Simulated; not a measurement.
Trial structures of Hf2NO: starts and ends

All numbers below come from DFT PBE, scalar-relativistic, plane waves, PAW. All cells share a 420 eV cutoff and Γ-centred k meshes spaced at most about 0.3 Å⁻¹ (about 0.25 or finer for metals, 2π included). No spin polarisation in the final relaxations.

Each guess was relaxed in cell and atoms at zero pressure, within the symmetry of its start. All energies are static (0 K, no zero-point motion). Coordination counts N or O atoms around Hf (for each partner element, those within 1.25 times its shortest distance or 1.15 times the sum of covalent radii, where it is the nearest in units of that sum or under 1.3).

```tsv
guess	made from	start group	V start (Å³/atom)	end group	V end (Å³/atom)	coordination at the end	gap on mesh (eV)	E over the lowest end (meV/atom)
1	CaEuS2 type	P4/mmm	14.1	?	?	?	?	?
2	B2AsP type	P-4m2	12.7	P-4m2	15.0	Hf 4	0	115
3	Sc2InRu type	P4/mmm	14.9	P4/mmm	11.4	Hf 8	0	674
4	KPrO2 type	R-3m	12.4	R-3m	12.0	Hf 6	0	0
```

Guess 1 as it starts:

Space group P4/mmm (No. 123). a = 3.414 Å, b = 3.414 Å, c = 4.838 Å, α = 90.00°, β = 90.00°, γ = 90.00°
```tsv
atom	site	symmetry	x	y	z
Hf	1b	4/mmm	0.0000	0.0000	0.5000
Hf	1c	4/mmm	0.5000	0.5000	0.0000
N	1a	4/mmm	0.0000	0.0000	0.0000
O	1d	4/mmm	0.5000	0.5000	0.5000
```

Q: Predict the end of this guess and its energy over the lowest end.

A: It ends in N and O ordered on rock salt sites, space group P4/mmm (No. 123), with a = 3.224 Å, c = 4.555 Å, 11.8 Å³/atom and no gap; its coordination is Hf 6. It lies 60 meV/atom over the lowest end, above guess 4 and below guess 2. Counting N or O atoms around Hf, this end and the lowest (guess 4) both have Hf 6.

```yaml
crystal:
  lattice:
    - [3.22448, 0.00000, 0.00000]
    - [0.00000, 3.22448, 0.00000]
    - [0.00000, 0.00000, 4.55504]
  atoms:
    - { symbol: Hf, position: [0.00000, 0.00000, 0.50000] }
    - { symbol: Hf, position: [0.50000, 0.50000, 0.00000] }
    - { symbol: N, position: [0.00000, 0.00000, 0.00000] }
    - { symbol: O, position: [0.50000, 0.50000, 0.50000] }
```

The zero of energy is the elements' standard structures at the same level (N₂, O₂ as molecules); no fitted shifts are applied.

Q: Is the lowest end bound against the elements?

A: Yes: its formation energy is −1.86 eV/atom. It lies below the elements, which doesn't yet make it stable against other compounds or structures.

Spin–orbit coupling, which can matter for Hf, is left out. In R-3m, P4/mmm at 11.8 Å³/atom, P-4m2, P4/mmm at 11.4 Å³/atom an odd number of electrons in the primitive cell allows no gap without spin; a larger cell or a magnetic state could open one. Cells relaxed within their symmetry can be saddle points. A lower structure may well exist outside this small set. Some types were kept out of the candidates beforehand, so the set may lack a known form.

Time and hardware: 4 of the runs behind this (PBE cell relaxation; inputs of 4 atoms) needed 1.7 to 12 min of wall time each, on one thread of Intel Xeon Platinum 8259CL (Skylake/Cascade Lake). Launch command: `dft run input.yaml --threads 1 --pin off --max-ram 2560MiB --backend cpu --events-out ev --progress --plain --runs-dir out`. The hosts were shared, so the times are rough. The program was a development build.
